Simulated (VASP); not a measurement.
A run of VASP 6.6.1 is set up as follows.

Contents of POSCAR:

```
CaF2
1.0
    3.5855300000      0.0000000000      0.0000000000
   -1.7927700000      3.1051600000      0.0000000000
    0.0000000000      0.0000000000      4.3060900000
Ca F
1 2
Direct
    0.0000000000      0.0000000000      0.0000000000
    0.3333300000      0.6666700000      0.7766100000
    0.6666700000      0.3333300000      0.2233900000
```

Contents of INCAR.step1:

```
  PREC = Accurate
  ENCUT = 900
  EDIFF = 1E-7
  ISMEAR = -1
  SIGMA = 0.05
  LREAL = False
  LASPH = True
  NELM = 100
  ALGO = Normal
  ISIF = 2
  LWAVE = False
  LCHARG = True
  GGA = PE
```

The input KPOINTS.step1:

```
regular mesh
0
Gamma
  9 9 6
```

The input INCAR.step2:

```
  PREC = Accurate
  ENCUT = 900
  EDIFF = 1E-7
  ISMEAR = 0
  SIGMA = 0.05
  LREAL = False
  LASPH = True
  NELM = 100
  ALGO = Normal
  ISIF = 2
  LWAVE = False
  LCHARG = False
  GGA = PE
  ICHARG = 11
```

File KPOINTS.step2:

```
path GMKGALHA,LM,KH
20
line-mode
reciprocal
 0.0000000000  0.0000000000  0.0000000000  G
 0.5000000000  0.0000000000  0.0000000000  M

 0.5000000000  0.0000000000  0.0000000000  M
 0.3333333333  0.3333333333  0.0000000000  K

 0.3333333333  0.3333333333  0.0000000000  K
 0.0000000000  0.0000000000  0.0000000000  G

 0.0000000000  0.0000000000  0.0000000000  G
 0.0000000000  0.0000000000  0.5000000000  A

 0.0000000000  0.0000000000  0.5000000000  A
 0.5000000000  0.0000000000  0.5000000000  L

 0.5000000000  0.0000000000  0.5000000000  L
 0.3333333333  0.3333333333  0.5000000000  H

 0.3333333333  0.3333333333  0.5000000000  H
 0.0000000000  0.0000000000  0.5000000000  A

 0.5000000000  0.0000000000  0.5000000000  L
 0.5000000000  0.0000000000  0.0000000000  M

 0.3333333333  0.3333333333  0.0000000000  K
 0.3333333333  0.3333333333  0.5000000000  H
```

Potentials or basis: VASP PAW PBE potentials, release 64 (Ca_sv, F).

Run with:

```sh
$ cat potpaw_PBE.64/Ca_sv/POTCAR potpaw_PBE.64/F/POTCAR > POTCAR
$ cp INCAR.step1 INCAR
$ cp KPOINTS.step1 KPOINTS
$ mpirun -np 1 vasp_std > vasp.out
$ cp INCAR.step2 INCAR
$ cp KPOINTS.step2 KPOINTS
$ mpirun -np 1 vasp_std > vasp.out
```

Problem. Estimate the band gap on the k mesh.

Solution. 6.58 eV, direct.

Problem. Predict the band gap along the path.

Solution. 6.58 eV, direct.

Levels at the corners of the path, in eV from the valence-band top:
| point | band 10 | band 11 | band 12 | band 13 | band 14 | band 15 |
| --- | --- | --- | --- | --- | --- | --- |
| Γ | -0.36 | -0.36 | 0.00 | 6.58 | 9.29 | 9.29 |
| M | -0.88 | -0.65 | -0.58 | 8.01 | 8.53 | 10.15 |
| M | -0.88 | -0.65 | -0.58 | 8.01 | 8.53 | 10.15 |
| K | -0.66 | -0.66 | -0.39 | 8.03 | 9.03 | 9.03 |
| K | -0.66 | -0.66 | -0.39 | 8.03 | 9.03 | 9.03 |
| Γ | -0.36 | -0.36 | 0.00 | 6.58 | 9.29 | 9.29 |
| Γ | -0.36 | -0.36 | 0.00 | 6.58 | 9.29 | 9.29 |
| A | -0.86 | -0.48 | -0.48 | 9.09 | 9.09 | 9.09 |
| A | -0.86 | -0.48 | -0.48 | 9.09 | 9.09 | 9.09 |
| L | -0.74 | -0.36 | -0.15 | 8.53 | 9.62 | 10.01 |
| L | -0.74 | -0.36 | -0.15 | 8.53 | 9.62 | 10.01 |
| H | -0.71 | -0.34 | -0.34 | 9.20 | 9.20 | 9.70 |
| H | -0.71 | -0.34 | -0.34 | 9.20 | 9.20 | 9.70 |
| A | -0.86 | -0.48 | -0.48 | 9.09 | 9.09 | 9.09 |
| L | -0.74 | -0.36 | -0.15 | 8.53 | 9.62 | 10.01 |
| M | -0.88 | -0.65 | -0.58 | 8.01 | 8.53 | 10.15 |
| K | -0.66 | -0.66 | -0.39 | 8.03 | 9.03 | 9.03 |
| H | -0.71 | -0.34 | -0.34 | 9.20 | 9.20 | 9.70 |

Caveat: the log is that of the step along the path at fixed density, whose energy, stress, charges and moments have no meaning. PBE gaps usually lie below the measured ones, often by a third to a half.

The PBE band structure behind this (3 atoms in its input) took 12 min of wall time on one MPI rank of AMD EPYC 7571. The host was shared with other jobs.
